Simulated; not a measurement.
# Energy, volume and coordination in Ta2Si3

Level of theory: DFT PBE, scalar-relativistic, plane waves, PAW. All cells share a 420 eV cutoff and Γ-centred k meshes spaced at most about 0.3 Å⁻¹ (about 0.25 or finer for metals, 2π included). No spin polarisation.

Temperature and zero-point effects are left out. Rows are sorted by volume; energies count from the lowest form computed. Coordination counts Si atoms around Ta (those within 1.25 times the shortest such distance or 1.15 times the sum of covalent radii; a plus sign parts nearer from farther groups; a slash parts the counts of unlike sites). The table shows 5 of 6 forms computed.

```
row    form    source  atoms  coordination  V (Å³/atom)  gap on mesh (eV)  ΔE (meV/atom)
  1  P2_1/m  invented     10        Ta 6/8         16.1                 0              4
  2    C2/m  invented      5          Ta 7         16.1                 0              0
  3   P-62m  invented      5          Ta 6         17.2                 0              ?
  4   P-3m1  invented      5        Ta 5+3         18.1                 0            242
  5  P6/mmm  invented      5          Ta 6         19.9                 0            305
```

The cell of row 3:

```xyz
5
Lattice="5.1747 0.0000 0.0000 -2.5874 4.4814 0.0000 0.0000 0.0000 3.7164" Properties=species:S:1:pos:R:3 pbc="T T T"
Ta    0.0000    2.9876    0.0000
Ta    2.5874    1.4938    0.0000
Si    0.7269    1.2591    1.8582
Si    3.7208    0.0000    1.8582
Si   -1.8604    3.2223    1.8582
```

Question: How far above the lowest form does the open row lie?

Answer: 0.33 eV/atom, which puts it above row 5, the highest in the table. Counting Si atoms around Ta, row 3 has Ta 6 and the lowest form (row 2) has Ta 7. Row 3 holds Si–Si units of three or more atoms (shortest 2.52 Å); the lowest form (row 2) holds Si–Si chains (shortest 2.49 Å). Shaken at random and relaxed again, this cell falls into a cell with space group P2_1/m (No. 11), 0.32 eV/atom lower, so it is a saddle point or a shallow minimum.

An observed structure of this formula, if there is one, may be missing.

The k mesh leaves some 4 meV/atom of noise in the energy of each metallic cell. Spin–orbit coupling, which can matter for Ta, is left out. Cells without such a test can be saddle points. Some types were kept out of the candidates beforehand, so the set may lack a known form.
